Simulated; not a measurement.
**Notes on ScPtO₃**

```
CELL_PARAMETERS angstrom
3.12114 -0.03227 -0.02412
1.61177 -4.91351 -0.00245
0.05673 0.01424 -7.25420
ATOMIC_POSITIONS crystal
O 0.93093 0.19675 0.72930
O 0.08973 0.86631 0.23682
Sc 0.21613 0.48996 0.74710
Sc 0.74195 0.49125 0.25495
O 0.63460 0.74188 0.95185
O 0.33635 0.25152 0.45848
O 0.35037 0.24408 0.05414
O 0.67986 0.75305 0.54209
Pt 0.97425 0.98402 0.00016
Pt 0.97164 0.01123 0.50353
```

Method: r2SCAN, no spin polarisation; PAW, plane waves to 500 eV, 6×4×3 Γ-centred mesh, tetrahedron occupations, atoms fixed.

Problem. Is the cell too large or too small?

Solution. The pressure is 13.0 GPa (compression positive), so with the atoms held at these fractions the cell would first expand; the forces are large, so a full relaxation may end otherwise. The principal stresses 5.0, 10.7, 23.3 GPa differ, so its shape would change too.

Problem. Is there a gap?

Solution. It is a metal, with about 6.8 states/eV a cell as the mean within 0.25 eV of the Fermi level, mostly Pt d (40 %), Sc d (28 %) and O p (20 %).

Problem. Describe some of the short contacts.

Solution. O–Pt at 1.82 Å: least valence density 1.36 e/Å³ and ELF 0.37 there. O–Sc at 2.00 Å: least valence density 0.66 e/Å³ and ELF 0.19 there. Both are smooth PAW fields, read partly inside the augmentation spheres.

Problem. Where is the largest force?

Solution. The largest is on Pt9: 6.59 eV/Å, components (2.54, -4.03, 4.55). It makes 144° with the line to a nearest neighbour, O2 at 1.82 Å, pointing away from it.

Origin: a known structure type with other elements, at an estimated volume, so it need not be a known compound. Caveats: empty levels are not fully converged; many states at the Fermi level without spin polarisation, so a magnetic state may lie lower; the k mesh is coarse if the cell is a metal; atoms or cell far from equilibrium; forces and stress under tetrahedra may miss the slope of the energy.

Cost: the run behind this (10 atoms in its input) took 27 s (wall time) on one thread (processor not recorded). The program was a development build.
